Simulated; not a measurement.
delafossite-structured AgRhO2

Method: PBE, scalar-relativistic; no spin polarisation; PAW, 420 eV, 12×12×12 k-mesh, Gaussian smearing of 0.05 eV. The datasets are the program's generated set soft_2.

```xyz
4
Lattice="1.5530 0.8966 6.2840 -1.5530 0.8966 6.2840 0.0000 -1.7932 6.2840" Properties=species:S:1:pos:R:3 pbc="T T T"
Ag    0.0000    0.0000    0.0000
Rh    0.0000    0.0000    9.4260
O     0.0000    0.0000    2.1353
O     0.0000    0.0000   16.7166
```

This is a trial structure made by placing the elements on a prototype's sites, so it needn't be the stable form.

Elastic constants come from the stress of slightly strained cells with relaxed atoms, in GPa, Voigt order xx, yy, zz, yz, xz, xy in the Cartesian frame of the vectors above.

(1) Give the elastic tensor.

Answer:

(1) 
```
213  86 108  -5   0   0
 86 213 108   5   0   0
108 108 275   0   0   0
 -5   5   0  19   0   0
  0   0   0   0  19  -5
  0   0   0   0  -5  63
```

**Question.** Is the crystal mechanically stable, and what are its polycrystalline moduli?

**Answer.** Stable against homogeneous strain: the smallest eigenvalue of the tensor is 18.7 GPa. Hill averages: K = 143 GPa, G = 40 GPa, E = 109 GPa, ν = 0.37.

The equation of state, an independent route, gives B0 = 141 GPa; its match is the Reuss value, 141 GPa, which holds for uniform pressure.

It ran for 6.9 min on 2 threads of Arm Neoverse V1 (shared host), peak memory 0.91 GiB.
